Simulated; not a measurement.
The calculation used DFT PBE, scalar-relativistic, plane waves, PAW. All cells share a 420 eV cutoff and Γ-centred k meshes spaced at most about 0.3 Å⁻¹ (about 0.25 or finer for metals, 2π included). No spin polarisation.

Temperature and zero-point effects are left out.

Two forms of Ca3Yb were relaxed alike.

A.

```
Ca Yb
1.0
     5.46869    0.00000    0.00000
     0.00000    5.46869    0.00000
     0.00000    0.00000    5.46869
Ca Yb
3 1
Direct
  0.00000 0.00000 0.50000
  0.00000 0.50000 0.00000
  0.50000 0.00000 0.00000
  0.50000 0.50000 0.50000
```

B.

```
Ca Yb
1.0
     3.85090    0.00000    0.00000
    -1.92545    3.33498    0.00000
     0.00000    0.00000   12.70079
Ca Yb
3 1
Direct
  0.33333 0.66667 0.24670
  0.33333 0.66667 0.75330
  0.00000 0.00000 0.50000
  0.66667 0.33333 0.00000
```

Question: Which is lower in energy, and by how much?

Answer: B is lower, by 7 meV/atom. A has the Cu3Au (L1_2) type, space group Pm-3m (No. 221), 40.9 Å³/atom and no gap on its mesh; B has Ca and Yb ordered on dhcp sites, space group P-6m2 (No. 187), 40.8 Å³/atom and no gap. Counting all near atoms (those within 1.25 times the shortest distance at each site), A and B both have Ca 12, Yb 12. Both come from invented guesses.

The k mesh leaves some 4 meV/atom of noise in the energy of each metallic cell. The 4f shell of Yb is treated without a Hubbard U. Cells relaxed within their symmetry can be saddle points.
